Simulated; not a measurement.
Theory: DFT PBE, scalar-relativistic, plane waves, PAW. Settings: cutoff 420 eV, Γ-centred meshes spaced at most about 0.3 Å⁻¹, and about 0.25 Å⁻¹ or finer for metals (2π included), Gaussian smearing. No spin polarisation.

Temperature and zero-point effects are left out.

**Question.** Order these relaxed structures of Sc3Te by energy, lowest first, with the energy over the lowest of them.
A. Space group P-6m2 (No. 187), hexagonal, a = 3.443 Å, c = 10.665 Å. Sc on a site of symmetry 3m has 1 Te at 2.86 Å, 3 Sc at 3.18 Å and 6 Sc at 3.44 Å; Sc on a site of symmetry -6m2 has 6 Sc at 3.18 Å and 6 Sc at 3.44 Å; Te is surrounded by 2 Sc at 2.86 Å and 6 Te at 3.44 Å.
B. Space group P6_3/mmc (No. 194), hexagonal, a = 6.368 Å, c = 5.107 Å. Sc is surrounded by 4 Te at 3.14–3.18 Å and 8 Sc at 3.15–3.19 Å; around Te lie 12 Sc at 3.14–3.18 Å.
C. Space group I4/mmm (No. 139), tetragonal, a = 4.318 Å, c = 9.887 Å. Sc on a site of symmetry 4/mmm is surrounded by 4 Te at 3.05 Å and 8 Sc at 3.28 Å; Sc on a site of symmetry -4m2 has 4 Sc at 3.05 Å, 4 Sc at 3.28 Å and 4 Te at 3.28 Å; Te has 4 Sc at 3.05 Å and 8 Sc at 3.28 Å.

**Answer.** C (0 meV/atom), B (21 meV/atom), A (452 meV/atom). Forms: C TiAl3 (D0_22) type, I4/mmm; B Ni3Sn (D0_19) type, P6_3/mmc; A P-6m2. Counting Sc atoms around Te (those within 1.25 times the shortest such distance or 1.15 times the sum of covalent radii, 1.27 where that leaves under three): C has Te 12; B has Te 12; A has Te 2. Origin: A and C, invented; B, reached from a Materials Project cell. Shaken at random and relaxed again, A falls into a cell with space group R3m (No. 160), 0.41 eV/atom lower, so it is a saddle point or a shallow minimum. Shaken at random and relaxed again, B came back.

The k mesh leaves some 4 meV/atom of noise in the energy of each metallic cell. These runs have no spin–orbit coupling, which can matter for Te. Cells without such a test can be saddle points. Some types were kept out of the candidates beforehand, so the set may lack a known form.
